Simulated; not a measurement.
**WS2 with phosphorus replacing S — gradients around a point defect**

Defect: phosphorus replacing S, cell charge -1, 54 atoms; a supercell of WS2 (space group P6_3/mmc) built from a COD entry, with the ions relaxed around the defect (PBE).

Space group P3m1 (No. 156); a = 9.5400, c = 12.5000 Å, γ = 120.00°.

| site | Wyckoff | site symmetry | x | y | z |
| --- | --- | --- | --- | --- | --- |
| W1 | 1a | 3m. | 0.0000 | 0.0000 | 0.2505 |
| W2 | 6e | 1 | 0.0001 | 0.3333 | 0.2502 |
| W6 | 1b | 3m. | 0.3333 | 0.6667 | 0.2502 |
| W8 | 1c | 3m. | 0.6667 | 0.3333 | 0.2501 |
| W10 | 3d | .m. | 0.1105 | 0.8895 | 0.7498 |
| W12 | 3d | .m. | 0.1109 | 0.5554 | 0.7503 |
| W14 | 3d | .m. | 0.4450 | 0.2225 | 0.7497 |
| P | 1a | 3m. | 0.0000 | 0.0000 | 0.6188 |
| S20 | 6e | 1 | 0.0002 | 0.3328 | 0.6245 |
| S24 | 1b | 3m. | 0.3333 | 0.6667 | 0.6251 |
| S26 | 1c | 3m. | 0.6667 | 0.3333 | 0.6241 |
| S28 | 3d | .m. | 0.1110 | 0.8890 | 0.1247 |
| S30 | 3d | .m. | 0.1111 | 0.5555 | 0.1246 |
| S32 | 3d | .m. | 0.4443 | 0.2222 | 0.1246 |
| S37 | 1a | 3m. | 0.0000 | 0.0000 | 0.8757 |
| S38 | 6e | 1 | 0.9991 | 0.3330 | 0.8753 |
| S42 | 1b | 3m. | 0.3333 | 0.6667 | 0.8754 |
| S44 | 1c | 3m. | 0.6667 | 0.3333 | 0.8753 |
| S46 | 3d | .m. | 0.1110 | 0.8890 | 0.3761 |
| S48 | 3d | .m. | 0.1111 | 0.5556 | 0.3758 |
| S50 | 3d | .m. | 0.4445 | 0.2222 | 0.3758 |

One atom of each set is listed.

All values are calculated (DFT, r2SCAN, plane waves and PAW, scalar-relativistic, 500 eV cutoff, Γ-centred 3×3×2 k-points, Fermi–Dirac smearing 0.01 eV, cell charge -1), not measured.

C_Q = eQV_zz/h, which is 24.18 MHz for Q = 1 b and V_zz = 10²¹ V/m²; η = (V_xx − V_yy)/V_zz.

Moments used: Q(33S) = -69.40 mb. A dash for C_Q marks nuclei without such a moment.

The last gradient column comes from a run on the pure host: its own cell of 6 atoms at the same lattice, r2SCAN, 12×12×3 k-points, ions relaxed with PBE. Small differences can come from the two k-meshes. The host run has forces up to 0.2 eV/Å, so its positions are off equilibrium and its gradients hang on them.

(1) List the sites by distance from the defect with their parameters.

Results:

(1) The run is not spin-polarised.

| site | atoms alike | distance (Å) | to the next image (Å) | V_zz (10²¹ V/m²) | η | C_Q (MHz) | V_zz (η) in the pure host |
| --- | --- | --- | --- | --- | --- | --- | --- |
| P | 1 | 0.00 | 9.54 | -5.61 | 0.00 | – | S -4.63 (0.00) |
| W10 | 3 | 2.45 | 8.18 | -19.99 | 0.01 | – | -17.44 (0.00) |
| S20 | 6 | 3.17 | 6.37 | -4.63 | 0.15 | 7.77 | -4.63 (0.00) |
| S37 | 1 | 3.21 | 9.29 | -4.40 | 0.00 | 7.39 | -4.63 (0.00) |
| S46 | 3 | 3.55 | 8.56 | -4.55 | 0.01 | 7.63 | -4.63 (0.00) |
| W14 | 3 | 4.02 | 6.82 | -16.58 | 0.11 | – | -17.44 (0.00) |
| S38 | 6 | 4.52 | 7.12 | -4.28 | 0.25 | 7.18 | -4.63 (0.00) |
| W1 | 1 | 4.60 | 7.90 | -17.79 | 0.00 | – | -17.44 (0.00) |
| S50 | 3 | 4.77 | 7.28 | -4.72 | 0.01 | 7.92 | -4.63 (0.00) |
| W12 | 3 | 5.13 | 5.13 | -16.88 | 0.15 | – | -17.44 (0.00) |
| S26 | 1 | 5.51 | 5.51 | -4.42 | 0.00 | 7.41 | -4.63 (0.00) |
| S24 | 1 | 5.51 | 5.51 | -4.43 | 0.00 | 7.43 | -4.63 (0.00) |
| W8 | 1 | 7.18 | 7.18 | -17.61 | 0.00 | – | -17.44 (0.00) |
| S30 | 3 | 7.86 | 7.86 | -4.69 | 0.00 | 7.87 | -4.63 (0.00) |

The nearest sites are listed, then the nearest (where missing) and the farthest of each element: 14 of 21 sites, with |V_zz| up to 17.48 on the others.

Against the pure host, among the host's own atoms, the gradient tensor moves most on W10 at 2.45 Å, by 7.54 along its most changed direction (V_zz from -17.44 to -19.99); on S30, the farthest listed (7.86 Å), it moves by 0.06.

The impurity has 3 W at 2.45 Å.

The defect repeats with the cell of 54 atoms, so it feels its images. W12, S26, S24, W8 and S30 lie about as near to a second image as to the first, so V_zz and η there (zeros too) aren't those beside a lone defect. The relaxation keeps the site symmetry 3m of the start, so the impurity can move only along its axis; a start off the site could end lower. A uniform background compensates the cell's charge. Without spin–orbit coupling the gradients at and beside W can be off by some per cent, at some sites by more. At these positions the forces reach 0.4 eV/Å with r2SCAN.

Timing: of two timed runs behind this (inputs of 6 to 54 atoms), the shorter took 2.5 min of wall time and the longer 3.1 min, on 1 to 4 threads of Arm Neoverse N1 or Arm Neoverse V2. Launch command of the longer: `dft run input.yaml --threads 4 --pin off --max-ram 8192MiB --backend cpu --events-out ev --progress --plain --runs-dir out`. The machines were shared with other jobs. The program was a development build.
